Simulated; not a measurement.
GeS: modes against the lattice constant

The calculation used an electronic-structure code, DFT LDA, scalar-relativistic, plane waves, PAW. Settings: 420 eV plane-wave cutoff, Γ-centred 14×14×14 mesh, Fermi-Dirac smearing of 0.15 eV. No spin polarisation. Phonons by linear response, acoustic sum rule imposed.

The cell is fixed (symmetry leaves no force on the atoms) and stands under 9.5 GPa:
```cif
data_structure
_symmetry_space_group_name_H-M 'F-43m'
_symmetry_Int_Tables_number 216
_cell_length_a 5.5894
_cell_length_b 5.5894
_cell_length_c 5.5894
_cell_angle_alpha 90.000
_cell_angle_beta 90.000
_cell_angle_gamma 90.000
_cell_volume 174.62
loop_
_atom_site_label
_atom_site_type_symbol
_atom_site_symmetry_multiplicity
_atom_site_Wyckoff_symbol
_atom_site_fract_x
_atom_site_fract_y
_atom_site_fract_z
_atom_site_occupancy
Ge1 Ge 4 a 0.00000 0.00000 0.00000 1
S1 S 4 d 0.25000 0.25000 0.75000 1
```

The cell is the ideal cubic zincblende prototype; this isn't the usual structure of the compound. In a metal, frequencies and elastic constants depend on the k mesh and the smearing, soft modes and shear constants most. A semilocal functional can close a gap that the real compound has.

Question: How do the optical zone-centre modes (counted from the lowest optical one, degenerate ones once; i marks imaginary ones) of this metal change over a = 5.589, 5.992 and 6.111 Å (k meshes 14×14×14, 12×12×12, 12×12×12)?

Answer:
| a (Å) | 5.589 | 5.992 | 6.111 |
| --- | --- | --- | --- |
| pressure (GPa) | 9.5 | -1.6 | -3.7 |
| mode 1 (cm⁻¹) | 226 | 167 | 151 |

Cost: 3 runs of about 3.9 core-minutes in all, on Intel Xeon Processor @ 2.50GHz (Skylake/Cascade Lake) (shared hosts).